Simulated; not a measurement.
input.yaml:

```yaml
crystal:
  lattice:
    - [3.6782466713, 0.0, 0.0]
    - [0.0, 3.6782466713, 0.0]
    - [0.0, 0.0, 3.6782466713]
  atoms:
    - { symbol: Gd, position: [0.0, 0.0, 0.0], spin: 7.66 }
    - { symbol: Ag, position: [0.5, 0.5, 0.5] }
basis:
  ecutwfc: 420
  ecutrho_ratio: 4
kpoints:
  mp_grid: { grid: [10, 10, 10] }
hamiltonian:
  xc: pbe
scf:
  occupations: { method: gaussian, width: 0.05 }
output:
  forces: true
  stress: true
  eigenvalues: true
  populations: true
magnetization:
  spin_polarized: true
```

Launched as:
```sh
dft run input.yaml --threads 2 --pin off --max-ram 2662MiB --backend cpu --events-out ev --progress --plain --runs-dir out
```

The compound is reported in the structure type of the start.

**Question.** About how long does the run take on 2 threads of Arm Neoverse V2, with other jobs on the host, and how much memory does it need?

**Answer.** About 6 s, with a peak of 0.44 GiB.

The output:

```
Gd: projections on atomic orbitals take those of the free atom [Kr 4d10] 4f7 5s2 5p6 5d1 6s2, of charge +0.00 (hamiltonian.pseudopotentials.projection_atoms); the dataset's partial waves leave at most 2.5e-4 of an orbital's norm unspanned inside its sphere
Pseudopotentials: kind: paw
Pseudopotential: Gd, paw, valence charge 18, recommended cutoff 420 eV (normal), Gd.paw
Pseudopotential: Ag, paw, valence charge 19, recommended cutoff 420 eV (normal), Ag.paw
Crystal: 2 atoms, lattice volume = 49.765 Å³
Basis set: ecut = 420 eV, 949 PW (Γ), exchange–correlation on 50×50×50 points (8 copies of the dense FFT grid, shifted against one another)
Bands: 27, of which v1, the nominal top of the filled ones, is band 19 counted from 1 (18 counted from 0)
Symmetry: 48 space group operations
Space group: Pm-3m (ITA 221), of the structure as read, at distance tolerance 3.7e-5 Å
Magnetic group: BNS 221.92 (UNI 1594), of the structure as read, at distance tolerance 3.7e-5 Å
k-points: 56 of 1000
Initial density: superposition of atomic densities (chi_scale 0.1, normalization cell)
Starting moments: Σ|m| = 7.66 μB on 1 of 2 sites
Initial wavefunctions: pseudopotential atomic-orbital guess
Functional: x = pbe(κ = 0.804, μ = 0.21951), c = pbe(β = 0.06672)
```

SCF trace (energy estimate counted from the last row):
```tsv
iteration	ΔE (eV)	density residual (eV)	M (μB)
1	-0.486	3.22e0	7.114
2	-0.006	6.59e-1	7.079
3	0.041	1.13e-1	7.072
4	-0.007	4.79e-2	7.091
5	-2.4e-03	1.13e-2	7.097
6	1.3e-04	7.63e-4	7.111
7	-5.0e-06	7.40e-5	7.111
8	1.0e-06	1.15e-5	7.109
9	1.0e-06	3.61e-7	7.109
10	0.000	2.50e-8	7.109
11	0.000	2.27e-9	7.109
```

```
SCF 1 converged in 11 iterations: F = -16923.398410 eV  dr2 = 2.27e-9
SCF converged after 11 iterations
Magnetization: 7.1086 μB (22.0543 up, 14.9457 down)
Absolute magnetization: 7.1195 μB (∫|ρ↑−ρ↓|, with the PAW one-centre terms)
Per-site moments (μB) at R_I (Å): [(6.96644, 1.31400), (0.00863, 1.31400)]
Free energy (F): -16923.398410 eV
E sigma→0 (E₀):  -16923.397205 eV
Entropy (-TS):   -0.002410 eV (-1.205 meV/atom)
Fermi energy:    14.300997 eV
--- Per-component energies (eV) ---
  E_band       = -297.479128
  E_kinetic    = 927.084096
  E_local      = -4555.419135  (includes V_loc(G=0)·N_el)
  E_nonlocal   = 370.864507
  E_hartree    = 1981.474932
  E_xc         = -417.576402
  E_vxc        = -487.084710  (∫ρ·V_xc dr)
  E_paw        = -10351.825276  (= ΣΔE_a)
  E_vpaw       = -515.870926  (= ΣTr[D̂ρ^β])
  E_aug_tail   = 0.000306  (compensation charges beyond the density's cutoff)
  E_ewald      = -4877.999028
  E_smearing   = -0.002410  (= −TS)
--- Forces (eV/Å), atoms counted from 1 ---
  atom   1  Gd     0.00000000     0.00000000     0.00000000
  atom   2  Ag     0.00000000     0.00000000     0.00000000
--- Stress (GPa, compression-positive) ---
        0.443826       0.000000       0.000000
        0.000000       0.443826       0.000000
        0.000000       0.000000       0.443826
  P = ⅓ Tr σ = 0.4438 GPa (4.438 kbar)
--- Löwdin populations: 2 sites ---
  site symbol       q [e]    m [muB]
     0     Gd     18.1402     7.1226
     1     Ag     18.6831    -0.0136
```

In short (PBE): pressure 0.4 GPa, gap on the mesh zero (metallic), site spin moments Gd 6.97 μB.

Without a U the 4f levels of Gd lie too near the Fermi level, so their share of the states there, and what hangs on it, is overstated. For elements this heavy, spin–orbit coupling would shift levels and gaps; it isn't included here. Site moments are of spin, integrated over atomic spheres. No antiparallel order was tried.
